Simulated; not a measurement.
# Fe₃Br: from a trial structure to a relaxed crystal

These are results of DFT PBE, scalar-relativistic, plane waves, PAW, not measurements. Cutoff 420 eV, Γ-centred k mesh, Gaussian smearing, collinear spin, first started from parallel moments.

The start puts Fe₃Br on the anti-ReO3 structure type (Pm-3m, No. 221), with Br in place of Re, Fe in place of O, at a guessed volume.

```xyz
4
Lattice="4.2856 0.0000 0.0000 0.0000 4.2856 0.0000 0.0000 0.0000 4.2856" Properties=species:S:1:pos:R:3 pbc="T T T"
Fe    2.1428    0.0000    0.0000
Fe    0.0000    2.1428    0.0000
Fe    0.0000    0.0000    2.1428
Br    0.0000    0.0000    0.0000
```

Steps on the 4×4×4 mesh (4 atoms). 4 of 5 steps are shown, and the free energy counts from the last. Trial steps that were taken back and renewals of the plane-wave basis can be among the rows.

```json
{"step": "1", "ΔF (meV/atom)": "67.9", "V (Å³/atom)": "19.68", "P (GPa)": "10.35"}
{"step": "2", "ΔF (meV/atom)": "8.3", "V (Å³/atom)": "21.16", "P (GPa)": "3.00"}
{"step": "3", "ΔF (meV/atom)": "1.4", "V (Å³/atom)": "21.84", "P (GPa)": "0.49"}
{"step": "5", "ΔF (meV/atom)": "0.0", "V (Å³/atom)": "21.98", "P (GPa)": "0.12"}
```

A final relaxation ran on a 10×10×10 mesh. The relaxed crystal, Pm-3m (No. 221):

```cif
data_structure
_symmetry_space_group_name_H-M 'Pm-3m'
_symmetry_Int_Tables_number 221
_cell_length_a 4.4467
_cell_length_b 4.4467
_cell_length_c 4.4467
_cell_angle_alpha 90.000
_cell_angle_beta 90.000
_cell_angle_gamma 90.000
_cell_volume 87.92
loop_
_atom_site_label
_atom_site_type_symbol
_atom_site_symmetry_multiplicity
_atom_site_Wyckoff_symbol
_atom_site_fract_x
_atom_site_fract_y
_atom_site_fract_z
_atom_site_occupancy
Fe1 Fe 3 d 0.50000 0.00000 0.00000 1
Br1 Br 1 a 0.00000 0.00000 0.00000 1
```

```json
{"Volume per atom": "21.98 Å³", "Density": "4.67 g/cm³", "Energy over the elements": "1.72 eV/atom", "Gap on the 10×10×10 mesh": "0 eV (a metal)", "Net moment per atom": "1.75 μB", "Largest site moment": "2.35 μB"}
```

The zero of energy is the elements' standard structures at the same level; no fitted shifts are applied.

The final run used a 10×10×10 mesh on its 4-atom cell and 0.10 eV smearing. For metals, differences of a few meV/atom aren't resolved.

A structure relaxed within its symmetry needn't be a true minimum.

Cost: 3 runs of about 1.5 core-minutes in all, on Arm Neoverse V2 (shared hosts).